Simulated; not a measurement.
# Formation energy of LaSb

```yaml
crystal:
  lattice:
    - [0.00000, 3.27541, 3.27541]
    - [3.27541, 0.00000, 3.27541]
    - [3.27541, 3.27541, 0.00000]
  atoms:
    - { symbol: La, position: [0.00000, 0.00000, 0.00000] }
    - { symbol: Sb, position: [0.50000, 0.50000, 0.50000] }
```

The cell comes from a relaxation on PAW files under the same functional, begun from a database entry that needn't be the ground state.

Level of theory: DFT with PBE, scalar-relativistic, in the program; a Γ-centred 11×11×11 k mesh, Fermi–Dirac smearing of 0.05 eV, no spin polarisation. LAPW: all electrons, basis error target 0.5 meV/atom; PAW: frozen-core files, cutoff 420 eV.

The elements are taken as La dhcp, Sb A7, each relaxed on PAW files under the same functional and computed by the same method as the compound; zero-point and thermal terms are left out.

Spin–orbit coupling is left out, which matters for the heavy atoms.

(1) Give the formation energy by each method, with the residual pressure at this cell and the LAPW gap.

(2) Give the LAPW value for one formula unit in kJ/mol.

## Answers

(1) 

```csv
method,ΔE(formation) (eV/atom),P at this cell (GPa),gap (eV)
LAPW,-1.276,-0.02,0.00
PAW,-1.276,-0.04,–
```

(2) -1.276 eV/atom × 2 atoms × 96.485 kJ/(mol·eV) = -246.2 kJ/mol, at zero temperature and without zero-point motion.

Time and hardware: of two timed runs behind this (inputs of 2 atoms), the shorter needed 6.5 s of wall time and the longer 22 s, on one thread of Arm Neoverse V2. Launch command: `dft run input.yaml --threads 1 --pin off --max-ram 2048MiB --backend cpu --events-out ev --progress --plain --runs-dir out`. The hosts were shared with other jobs. The program was a development build.
